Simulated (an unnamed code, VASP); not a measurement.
# ZnSiP2 in VASP and in the unnamed code

```xyz
4
Lattice="3.8375 0.0000 0.0000 -1.9187 3.2582 0.0000 0.0000 0.0000 6.2401" Properties=species:S:1:pos:R:3 pbc="T T T"
Zn    0.0000    2.1640   -0.1130
Si    1.9187    1.0895    3.2626
P     0.0000    2.1624    2.3272
P     1.9187    1.1004    5.4434
```

Change from the starting cell: uniaxial_x strain +2.0%.

Alike in both runs: task single point; functional r2SCAN; k mesh 12 × 12 × 4; occupations fermi-dirac, width 0.02 eV; no spin polarisation.

```csv
,VASP,unnamed code
version,VASP 6.6.1,unnamed code
potentials or method,"VASP PAW PBE potentials, release 64 (Zn, Si, P)","plane waves, PAW"
plane-wave cutoff (eV),520,500
valence electrons in the cell,26,26
```

The unnamed code gave:

```
pressure (GPa)                                  : -1.6
largest component of the traceless stress (GPa) : 1.03
rms of the force components (eV/Å)              : 0.001
```

Q: What did VASP give for the same quantities?

A: Pressure (GPa): -1.8; largest component of the traceless stress (GPa): 0.93; rms of the force components (eV/Å): 0.016.

Atom by atom the forces differ by 0.016 eV/Å (rms over components).

Caveats: the PAW data sets were made with another functional, which shifts forces and pressure a little (VASP).
